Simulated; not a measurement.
Input

```yaml
crystal:
  lattice:
    - [-3.3523285157, 3.8083138643, 1.4898044916]
    - [3.8083138643, -3.3523285157, 1.4898044916]
    - [2.1283244639, 2.1283244639, -0.6546664904]
  atoms:
    - { symbol: Hf, position: [0.0195264396, 0.9804735604, 0.0] }
    - { symbol: Hf, position: [0.7304735604, 0.2695264396, 0.5] }
hamiltonian:
  xc: pbe
  pseudopotentials:
    kind: paw
    paw:
      Hf: "pseudopotentials/Hf.paw"
basis:
  ecutwfc: 420
  fft_grid_basis: typed
kpoints:
  mp_grid: { grid: [18, 18, 17], shift: [0, 0, 0] }
magnetization:
  spin_polarized: false
scf:
  occupations: { method: fermi_dirac, width: 0.1 }
```

Output

```
Engine: dft, x86_64-unknown-linux-gnu
Pseudopotentials: kind: paw
Pseudopotential: Hf, paw, valence charge 26, recommended cutoff 420 eV (normal) 
Functional definition: PBE
  parameter kappa = 0.804
  parameter beta = 0.06672455060314922
  exchange = pbe_x(kappa = kappa, mu = beta*pi^2/3)
  correlation = pbe_c(beta = beta)
Crystal: 2 atoms, lattice volume = 47.547 Å³
Basis set: ecut = 420 eV, 943 PW (Γ)
Bands: 32, of which v1, the nominal top of the filled ones, is band 26 counted from 1 (25 counted from 0)
Symmetry: 4 space group operations
Space group: C2/c (ITA 15), of the structure as read, at distance tolerance 3.6e-5 Å
k-points: 1459 of 5508
Non-local potential: Hf, projectors of the file, l = 0: 3, l = 1: 2, l = 2: 2, l = 3: 3
PAW form: soft (Blöchl's): semilocal exchange-correlation on the pseudo side does not see the compensation charge
PAW one-centre angular grid: Hf, 590 points (default); XC on 64 Gauss nodes
Initial density: superposition of atomic densities (neutral atoms: chi_scale 0, normalization atom), corrected by the library's trained network
Initial wavefunctions: pseudopotential atomic-orbital guess
Functional: x = pbe(κ = 0.804, μ = 0.2195149727645171), c = pbe(β = 0.06672455060314922)
SCF iter   1: F=—  HF=-31442.344242 eV  |F-HF|=—  |Δ(HF+E_count)|=         —  Δρ=3.68e-3  dr2=3.21e-3  ethr=1.77e-3  ⟨swp⟩=4.2  Hψ=153424  notcnv=0
SCF iter   2: F=—  HF=-31442.344653 eV  |F-HF|=—  |Δ(HF+E_count)|=   4.11e-4  Δρ=2.34e-3  dr2=1.42e-3  ethr=6.18e-6  ⟨swp⟩=2.0  Hψ=65568  notcnv=0
SCF iter   3: F=—  HF=-31442.345101 eV  |F-HF|=—  |Δ(HF+E_count)|=   4.48e-4  Δρ=3.25e-4  dr2=4.62e-5  ethr=2.73e-6  ⟨swp⟩=2.0  Hψ=52617  notcnv=0
SCF iter   4: F=—  HF=-31442.345101 eV  |F-HF|=—  |Δ(HF+E_count)|=   2.11e-8  Δρ=1.73e-4  dr2=1.36e-5  ethr=8.88e-8  ⟨swp⟩=2.0  Hψ=84466  notcnv=0
SCF iter   5: F=—  HF=-31442.345089 eV  |F-HF|=—  |Δ(HF+E_count)|=   1.19e-5  Δρ=8.02e-5  dr2=2.14e-6  ethr=2.61e-8  ⟨swp⟩=2.0  Hψ=84751  notcnv=0
SCF iter   6: F=—  HF=-31442.345090 eV  |F-HF|=—  |Δ(HF+E_count)|=   6.25e-7  Δρ=1.80e-5  dr2=1.43e-7  ethr=4.12e-9  ⟨swp⟩=2.0  Hψ=52727  notcnv=0
SCF iter   7: F=-31442.345090 eV  HF=-31442.345090 eV  |F-HF|=2.02e-9  |Δ(HF+E_count)|=   1.46e-8  Δρ=4.06e-6  dr2=7.88e-9  ethr=1.92e-10  ⟨swp⟩=2.7  Hψ=101227  notcnv=0
SCF 1 converged in 7 iterations: F = -31442.345090 eV  dr2 = 7.88e-9
SCF converged after 7 iterations
Free energy (F): -31442.345090 eV
Harris-Foulkes:  -31442.345090 eV  (|F-HF|=2.02e-9)
Internal energy: -31442.296362 eV  (E = F + TS)
E sigma→0 (E₀):  -31442.320726 eV
Entropy (-TS):   -0.048728 eV (-24.364 meV/atom)
Fermi energy:    18.424501 eV
--- Per-component energies (eV) ---
  E_band       = 0.532786
  E_kinetic    = 849.005398
  E_local      = -10856.337441  (includes V_loc(G=0)·N_el)
  E_nonlocal   = -2488.577733
  E_hartree    = 5092.855080
  E_xc         = -600.203470
  E_vxc        = -532.330222  (∫ρ·V_xc dr)
  E_paw        = -13855.885577  (= ΣΔE_a)
  E_vpaw       = 2843.058870  (= ΣTr[D̂ρ^β])
  E_aug_tail   = -0.000003  (compensation charges beyond the density's cutoff)
  E_ewald      = -9583.152617
  E_smearing   = -0.048728  (= −TS)
  E_closure    = 0.000000  (closes the sum)
  Σ components = -31442.345090   (vs F -31442.345090, Δ=0.00e0)
```

Command:

```sh
dft run input.yaml --threads 1 --pin off --max-ram 3584MiB --backend cpu --events-out ev --progress --plain --runs-dir out
```

On 1 thread of Intel(R) Xeon(R) Platinum 8259CL CPU @ 2.50GHz (Skylake/Cascade Lake) (shared host) this took about 120 s of wall time and 120 s of CPU time.
